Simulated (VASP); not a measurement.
# Co (Cmce) in VASP: a series of runs, part 2 of 2

VASP 6.6.1. Earlier steps stand in the parts before.

## Step 4: Single point, PBE, collinear spin, typed start

This run uses another cell than the first one: it holds 5 atoms, not 4.

INCAR

```
SYSTEM = Co
  PREC = Accurate
  ENCUT = 520
  EDIFF = 1E-7
  ISMEAR = 0
  SIGMA = 0.1
  LREAL = .FALSE.
  LASPH = .TRUE.
  NELM = 150
  ALGO = Normal
  ISIF = 2
  LWAVE = .FALSE.
  LCHARG = .FALSE.
  ISPIN = 2
  MAGMOM = 3 3 3 3 3
  LORBIT = 11
  LMAXMIX = 4
  GGA = PE
  NBANDS = 34
```

KPOINTS

```
Automatic mesh
0
G
  6 6 4
  0 0 0
```

POSCAR

```
Co
1.0
    2.1054143018     -3.1424773313      0.0000000000
    2.1054143018      3.1424773313      0.0000000000
    0.0000000000      0.0000000000      4.7597950454
Co
5
Direct
    0.5000000000      0.0000000000      0.2500000000
    0.0000000000      0.5000000000      0.7500000000
    0.0000000000      0.5000000000      0.2500000000
    0.5000000000      0.0000000000      0.7500000000
    0.0000000000      0.0000000000      0.0000000000
```

Potentials or basis: VASP PAW PBE potentials, release 64 (Co).

Command:

```console
$ cat potpaw_PBE.64/Co/POTCAR > POTCAR
$ mpirun -np 1 vasp_std > vasp.out
```

OUTCAR:

```text
SYSTEM = Co
   PREC = Accurate
   ENCUT = 520
   EDIFF = 1E-7
   ISMEAR = 0
   LREAL = .FALSE.
   LASPH = .TRUE.
   NELM = 150
   ISIF = 2
   ISPIN = 2
   LORBIT = 11
   GGA = PE

 ion  position               nearest neighbor table
   1  0.500  0.000  0.250-   3 2.11   3 2.11   5 2.23   5 2.23   4 2.38   4 2.38
   2  0.000  0.500  0.750-   4 2.11   4 2.11   5 2.23   5 2.23   3 2.38   3 2.38
   3  0.000  0.500  0.250-   1 2.11   1 2.11   5 2.23   5 2.23   2 2.38   2 2.38
   4  0.500  0.000  0.750-   2 2.11   2 2.11   5 2.23   5 2.23   1 2.38   1 2.38
   5  0.000  0.000  0.000-   1 2.23   2 2.23   3 2.23   4 2.23   2 2.23   3 2.23   1 2.23   4 2.23

  LATTYP: Found a base centered orthorhombic cell.
 ALAT       =     4.2108286036
 B/A-ratio  =     1.4925695758
 C/A-ratio  =     1.1303701702

  Lattice vectors:

 A1 = (   2.1054143018,  -3.1424773313,   0.0000000000)
 A2 = (   2.1054143018,   3.1424773313,   0.0000000000)
 A3 = (   0.0000000000,   0.0000000000,   4.7597950454)

Analysis of symmetry for initial positions (statically):
=====================================================================
 Subroutine PRICEL returns:
 Original cell was already a primitive cell.

 Routine SETGRP: Setting up the symmetry group for a
 base centered orthorhombic supercell.

 Subroutine GETGRP returns: Found  8 space group operations
 (whereof  8 operations were pure point group operations)
 out of a pool of  8 trial point group operations.

The static configuration has the point symmetry D_2h.

Analysis of symmetry for dynamics (positions and initial velocities):
=====================================================================
 Subroutine PRICEL returns:
 Original cell was already a primitive cell.

 Routine SETGRP: Setting up the symmetry group for a
 base centered orthorhombic supercell.

 Subroutine GETGRP returns: Found  8 space group operations
 (whereof  8 operations were pure point group operations)
 out of a pool of  8 trial point group operations.

The dynamic configuration has the point symmetry D_2h.

Analysis of structural, dynamic, and magnetic symmetry:
=====================================================================
 Subroutine PRICEL returns:
 Original cell was already a primitive cell.

 Routine SETGRP: Setting up the symmetry group for a
 base centered orthorhombic supercell.

 Subroutine GETGRP returns: Found  8 space group operations
 (whereof  8 operations were pure point group operations)
 out of a pool of  8 trial point group operations.

The overall configuration has the point symmetry D_2h.

 Subroutine INISYM returns: Found  8 space group operations
 (whereof  8 operations are pure point group operations),
 and found     1 'primitive' translations

----------------------------------------------------------------------------------------

                                     Primitive cell

  volume of cell :      62.9837

  direct lattice vectors                    reciprocal lattice vectors
     2.105414302 -3.142477331  0.000000000     0.237482950 -0.159110137  0.000000000
     2.105414302  3.142477331  0.000000000     0.237482950  0.159110137  0.000000000
     0.000000000  0.000000000  4.759795045     0.000000000  0.000000000  0.210093080

  length of vectors
     3.782582869  3.782582869  4.759795045     0.285856935  0.285856935  0.210093080

  position of ions in fractional coordinates (direct lattice)
     0.500000000  0.000000000  0.250000000
     0.000000000  0.500000000  0.750000000
[... 86 lines left out ...]
   NSW    =      0    number of steps for IOM
   IBRION =     -1    ionic relax: 0-MD 1-quasi-New 2-CG
   NFREE  =      0    steps in history (QN), initial steepest desc. (CG)
   ISIF   =      2    stress and relaxation
   ISYM   =      2    0-nonsym 1-usesym 2-fastsym
   POTIM  = 0.5000    time-step for ionic-motion
   TEBEG  =    0.0;   TEEND  =   0.0 temperature during run
   PSTRESS=    0.0 pullay stress
   NELECT =      45.0000    total number of electrons
   NUPDOWN=      -1.0000    fix difference up-down
   EMIN   =  10.00;   EMAX   =-10.00  energy-range for DOS
   EFERMI =   0.00;   METHOD = LEGACY
   ISMEAR =     0;   SIGMA  =   0.10  broadening in eV -4-tet -1-fermi 0-gaus
   EFERMI_NEDOS =   21; number of points for ismear=-14 and -15
   IALGO  =     38    algorithm
   IMIX   =      4    mixing-type and parameters
     AMIX     =   0.40;   BMIX     =  1.00
     AMIX_MAG =   1.60;   BMIX_MAG =  1.00
  volume/ion in A,a.u.               =      12.60        85.01
  Fermi-wavevector in a.u.,A,eV,Ry     =   1.463535  2.765679 29.142777  2.141934
  Thomas-Fermi vector in A             =   2.579618
   LORBIT       =     11    0 simple, 1 ext, 2 COOP (PROOUT), +10 PAW based schemes
   GGA     = PE    functional components
   LHFCALC =     F    Hartree Fock is set to
   AEXX    =    0.0000 exact exchange contribution
   IVDW    =     0    specifies the selected vdW correction
   LEPSILON=     F    determine dielectric tensor
   LRPA    =     F    only Hartree local field effects (RPA)
 spin polarized calculation
 Gauss-broadening in eV      SIGMA  =   0.10
  energy-cutoff  :      520.00
  volume of cell :       62.98
 maximum number of plane-waves:      1720
   NGX = 15   NGY = 15   NGZ = 17

 number of electron      44.9999950 magnetization      10.0501318

 number of electron      44.9999946 magnetization       7.7563477

 Free energy of the ion-electron system (eV)
  ---------------------------------------------------
  ext. energy  EPLUGINS =         0.00000000
  ---------------------------------------------------
  free energy    TOTEN  =       -29.63882793 eV

  energy without entropy =      -29.60334034  energy(sigma->0) =      -29.62108413

 E-fermi :   8.3401     XC(G=0): -12.2606

 val. band max:        8.3398448833   @ k =   0.0000   0.0000   0.0000
 cond. band min:       8.3481846286   @ k =   0.3333   0.1667   0.2500
 fundamental gap:      0.0083397453
 Fermi energy:         8.3401498033

 spin component 1

 k-point     1 :       0.0000    0.0000    0.0000
  band No.  band energies     occupation
      1       0.0867      1.00000
      2       3.0145      1.00000
      3       3.0488      1.00000
      4       3.3881      1.00000
      5       3.4149      1.00000
      6       3.6695      1.00000
[... 877 lines left out ...]
     33      16.5903      0.00000
     34      17.3653      0.00000

 [... further k-points ...]

 spin component 2

 k-point     1 :       0.0000    0.0000    0.0000
  band No.  band energies     occupation
      1       0.2326      1.00000
      2       4.1941      1.00000
      3       4.2980      1.00000
      4       4.3885      1.00000
      5       4.6169      1.00000
      6       4.8069      1.00000
[... 877 lines left out ...]
     33      16.9613      0.00000
     34      17.9739      0.00000

 [... further k-points ...]
[... 5 lines left out ...]
  --------------------------------------------------------------------------------------
  -------------------------------------------------------------------------------------
  Total       18.4932235      5.1189890      5.6391955      0.0000000      0.0000000      0.0000000
  in kB      470.4302387    130.2167374    143.4497386      0.0000000      0.0000000      0.0000000
  external PRESSURE =     248.0322383 kB  Pullay stress =       0.0000000 kB

 VOLUME and BASIS-vectors are now :
 -----------------------------------------------------------------------------
  energy-cutoff  :      520.00
  volume of cell :       62.98
      direct lattice vectors                 reciprocal lattice vectors
     2.105414302 -3.142477331  0.000000000     0.237482950 -0.159110137  0.000000000
     2.105414302  3.142477331  0.000000000     0.237482950  0.159110137  0.000000000
     0.000000000  0.000000000  4.759795045     0.000000000  0.000000000  0.210093080

 POSITION                                       TOTAL-FORCE (eV/Angst)
 -----------------------------------------------------------------------------------
      1.05271     -1.57124      1.18995         0.000000      0.000000      1.776827
      1.05271      1.57124      3.56985         0.000000      0.000000     -1.776827
      1.05271      1.57124      1.18995        -0.000000     -0.000000      1.776827
      1.05271     -1.57124      3.56985         0.000000     -0.000000     -1.776827
      0.00000      0.00000      0.00000        -0.000000      0.000000      0.000000
 -----------------------------------------------------------------------------------
    total drift:                                0.000000      0.000000      0.000000

  FREE ENERGIE OF THE ION-ELECTRON SYSTEM (eV)
  ---------------------------------------------------
  free  energy   TOTEN  =       -29.6388279279 eV

  energy  without entropy=      -29.6033403384  energy(sigma->0) =      -29.62108413

 total charge

# of ion       s       p       d       tot
------------------------------------------
    1        0.557   0.479   7.371   8.407
    2        0.557   0.479   7.371   8.407
    3        0.557   0.479   7.371   8.407
    4        0.557   0.479   7.371   8.407
    5        0.606   0.645   7.400   8.650
--------------------------------------------------
tot          2.835   2.561  36.883  42.280

 magnetization (x)

# of ion       s       p       d       tot
------------------------------------------
    1        0.005  -0.016   1.606   1.595
    2        0.005  -0.016   1.606   1.595
    3        0.005  -0.016   1.606   1.595
    4        0.005  -0.016   1.606   1.595
    5       -0.020  -0.045   1.416   1.351
--------------------------------------------------
tot          0.001  -0.110   7.841   7.732
```

Run time: 2.5 min. Hardware: 1 thread of Intel Xeon Platinum 8488C (Sapphire Rapids), shared host; peak memory 0.26 GiB.

Results:

| Property | Result |
| --- | --- |
| Free energy | -29.6388 eV |
| Pressure | 24.8 GPa |
| Largest force | 1.777 eV/Å |
| Band gap on the k mesh | none (metal or under the smearing width) |
| Net moment | 7.76 μB per cell |
| Site moments | Co +1.59, +1.35 μB |
| Valence electrons inside the program's atomic spheres | Co 8.41, 8.65 |

Forces in eV/Å, atoms in the order of the input:
```
Co   0.000  0.000  1.777
Co   0.000  0.000 -1.777
Co   0.000  0.000  1.777
Co   0.000  0.000 -1.777
Co   0.000  0.000  0.000
```

Caveat: so large a pressure means that the cell lies far from this level's equilibrium, or that cutoff or potentials fall short; forces of over 1 eV/Å show positions far from the minimum, so gaps and moduli don't describe the material at rest.

## Step 5: Single point, PBE, collinear spin, typed start

This run uses another cell than the first one: it holds 5 atoms, not 4.

INCAR

```
SYSTEM = Co
PREC = Accurate
ENCUT = 520
EDIFF = 1E-6
ISMEAR = 0
SIGMA = 0.1
LREAL = .False.
LASPH = .True.
NELM = 150
ALGO = Normal
ISIF = 2
LWAVE = .False.
LCHARG = .True.
ISPIN = 2
MAGMOM = 1.75 1.75 1.75 1.75 1.54
LORBIT = 11
LMAXMIX = 4
GGA = PE
LELF = .True.
LVHAR = .True.
NBANDS = 34
```

KPOINTS

```
regular mesh
0
Gamma
  6 6 4
  0 0 0
```

POSCAR

```
Co
1.0
    2.4080922639     -2.4090594219      0.0000000000
    2.4080922639      2.4090594219      0.0000000000
    0.0000000000      0.0000000000      5.5873471707
Co
5
Direct
    0.5000000000      0.0000000000      0.2969911056
    0.0000000000      0.5000000000      0.7030088944
    0.0000000000      0.5000000000      0.2969911056
    0.5000000000      0.0000000000      0.7030088944
    0.0000000000      0.0000000000      0.0000000000
```

Command:

```console
$ cat potpaw_PBE.64/Co/POTCAR > POTCAR
$ mpirun -np 1 vasp_std > vasp.out
```

It took 3.6 min on 1 thread of Intel Xeon Platinum 8488C (Sapphire Rapids), shared host; peak memory 0.27 GiB.

Results (log left out):

```yaml
Free_energy: -31.9639 eV
Pressure: -0.6 GPa
Largest_force: 0.014 eV/Å
Band_gap_on_the_k_mesh: none (metal or under the smearing width)
Net_moment: 8.87 μB per cell
Site_moments: Co +1.79, +1.75 μB
Valence_electrons_inside_the_program's_atomic_spheres: Co 8.18, 8.26
```

Forces in eV/Å, atoms in the order of the input:
```
Co   0.000  0.000  0.014
Co   0.000  0.000 -0.014
Co   0.000  0.000  0.014
Co   0.000  0.000 -0.014
Co   0.000  0.000  0.000
```

Stress tensor (GPa, compression positive):
```
-0.64  0.00  0.00
 0.00 -0.70  0.00
 0.00  0.00 -0.49
```

Levels at points of the mesh, in eV from the Fermi level:
Spin up:
```csv
k point,band 24,band 25,band 26,band 27,band 28,band 29,band 30,band 31
"(0.00, 0.00, 0.00)",-0.59,-0.59,-0.28,-0.24,-0.18,4.26,4.26,9.73
"(0.50, 0.00, 0.00)",-1.63,-1.61,-1.52,-0.50,1.48,2.37,2.95,3.22
"(0.50, 0.50, 0.00)",-0.91,-0.36,-0.36,0.34,2.04,2.05,2.33,3.52
"(0.00, 0.00, 0.50)",-1.27,-0.28,-0.24,-0.24,2.79,6.32,6.32,6.55
"(0.50, 0.00, 0.50)",-1.39,-1.34,-0.92,-0.83,-0.28,0.11,6.85,8.44
"(0.50, 0.50, 0.50)",-1.27,-0.69,-0.51,0.33,1.47,2.13,2.14,2.70
```
Spin down:
```
           k point  band 16  band 17  band 18  band 19  band 20  band 21
(0.00, 0.00, 0.00)    -0.09     0.11     0.58     0.58     0.61     1.05
(0.50, 0.00, 0.00)    -0.52    -0.52    -0.22    -0.17    -0.14     0.12
(0.50, 0.50, 0.00)    -0.10    -0.09     0.30     0.36     0.37     0.61
(0.00, 0.00, 0.50)    -0.63     0.14     0.38     0.38     0.71     0.71
(0.50, 0.00, 0.50)    -0.94    -0.70    -0.61    -0.21    -0.11     0.07
(0.50, 0.50, 0.50)    -0.54    -0.29    -0.01     0.10     0.10     0.34
```

## Step 6: Summary

| cell | k mesh | mesh quality | gap on the mesh (eV) | pressure (GPa) | moment (μB) | largest force (eV/Å) |
| --- | --- | --- | --- | --- | --- | --- |
| Cmce, 11.34 Å³/atom | 6 × 6 × 6 | coarse | none | 85.4 | 3.69 | 10.47 |
| Fmmm, 11.63 Å³/atom | 6 × 6 × 6 | coarse | none | -0.7 | 6.90 | - |
| Cmmm, 12.6 Å³/atom | 6 × 6 × 4 | not flagged | none | 24.8 | 7.76 | 1.78 |
| Cmmm, 12.97 Å³/atom | 6 × 6 × 4 | not flagged | none | -0.6 | 8.87 | 0.01 |

Alike in all rows: task single point; level PBE; potentials or basis VASP PAW PBE potentials, release 64 (Co); spin collinear, typed start; cutoff (eV) 520; smearing gaussian 0.1 eV.

Caveats: some runs use coarse meshes; forces of over 1 eV/Å show positions far from the minimum, so gaps and moduli don't describe the material at rest (some runs); the pressure on the cell as given is tens of GPa (some runs); so large a pressure means that the cell lies far from this level's equilibrium, or that cutoff or potentials fall short (some runs).

Absolute energies hang on the potentials; compare differences alone.
